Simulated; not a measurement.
AgAlS₂, ordered on the wurtzite lattice (P3m1) with 4 atoms a cell, relaxed with r2SCAN. The symmetry is P3m1 (No. 156, trigonal); conventional cell a = 3.812 Å, c = 6.780 Å, 21.33 Å³ an atom. Ag has 4 S at 2.50–2.52 Å; Al has 4 S at 2.12–2.40 Å; S has 3 Al at 2.40 Å and 1 Ag at 2.50 Å; S has 1 Al at 2.12 Å and 3 Ag at 2.52 Å.

The axes x, y and z are those of this cell:
```xyz
4
Lattice="3.8123 0.0000 0.0000 -1.9062 3.3016 0.0000 0.0000 0.0000 6.7799" Properties=species:S:1:pos:R:3 pbc="T T T"
Ag    0.0000    2.2011    0.0912
Al    1.9062    1.1005    3.5334
S     0.0000    2.2011    2.5889
S     1.9062    1.1005    5.6514
```

Unstrained: With r2SCAN the gap is 0.597 eV and direct, at Γ. With HSE06 the gap is 1.030 eV and direct, at Γ. Meshes: r2SCAN 12×12×4, HSE06 6×6×4. Strains are changes of length per length. After each strain the atoms were relaxed again with r2SCAN within the symmetry that the strain leaves, so tilts or polar shifts that break it weren't tested; points keep the names that they have in the unstrained zone. No spin polarisation and no zero-point or thermal motion; the cell was built from a prototype and may be hypothetical.

Question: Apply uniaxial +3.69 % along x, other directions held. How far does the gap move, against the unstrained cell?

Answer: r2SCAN: the gap goes from 0.597 to 0.391 eV (-0.206 eV). HSE06: the gap goes from 1.030 to 0.827 eV (-0.203 eV). The r2SCAN energy rises by 6.8 meV an atom.

Question: Estimate what isotropic -1.41 % on every length does to the gap.

Answer: r2SCAN: the gap goes from 0.597 to 0.773 eV (+0.176 eV). The r2SCAN energy rises by 8.3 meV an atom.

The runs are scalar-relativistic, without spin-orbit coupling.

The meshes of the hybrids are coarse, so their gaps aren't converged to the digits shown.

Wall times with 4 atoms in the input: r2SCAN single point (3 runs), 9.4 to 32 s each; HSE06 single point (2 runs), 1.8 to 7.8 min each. They ran on 2 to 4 threads (processor not recorded). Each time covers all that its run computed. The program was a development build.
